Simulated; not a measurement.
Free-standing sheet of InH$_{2}$N (a trial structure of the chair type), relaxed with PBE+D3(BJ):

```xyz
4
Lattice="3.5442 0.0000 0.0000 -1.7721 3.0694 0.0000 0.0000 0.0000 32.0000" Properties=species:S:1:pos:R:3 pbc="T T F"
In    0.0000    2.0463   16.4003
N     1.7721    1.0231   15.6052
H     0.0000    2.0463   18.1245
H     1.7721    1.0231   14.5801
```

These are results of DFT PBE+D3(BJ), scalar-relativistic, plane waves, PAW, not measurements. Settings: cutoff 420 eV, Γ-centred mesh 9×9×1 on the computed 4-atom cell, Gaussian smearing of 0.02 eV; no spin polarisation. No periodic images along c.

* Band gap on the sampled k points: 2.28 eV
* Least direct gap: 2.28 eV (the gap is direct)
* Ionisation potential from the Kohn-Sham band edge: 7.02 eV (top face), 4.33 eV (bottom face)
* Electron affinity from the Kohn-Sham band edge: 4.74 eV (top face), 2.05 eV (bottom face)

Question: What does r2SCAN give at the same atoms (9×9×1 mesh, 500 eV)?

Answer: Band gap on the sampled k points 2.73 eV; least direct gap 2.73 eV (the gap is direct); ionisation potential from the Kohn-Sham band edge 7.31 eV (top face), 4.54 eV (bottom face); electron affinity from the Kohn-Sham band edge 4.58 eV (top face), 1.81 eV (bottom face).

Question: What does PBE+D3(BJ) with spin-orbit coupling give at the same atoms (9×9×1 mesh, 420 eV)?

Answer: Band gap on the sampled k points 2.28 eV; least direct gap 2.28 eV (the gap is direct); ionisation potential from the Kohn-Sham band edge 7.01 eV (top face), 4.32 eV (bottom face); electron affinity from the Kohn-Sham band edge 4.73 eV (top face), 2.05 eV (bottom face).

Wall time of the runs with 4 atoms in the input: r2SCAN single point, 18 s; PBE+D3(BJ) single point, 59 s; PBE+D3(BJ) single point with spin-orbit coupling, 82 s. They ran on one thread (processor not recorded). The times give a sense of scale, and aren't a controlled comparison. The program was a development build.
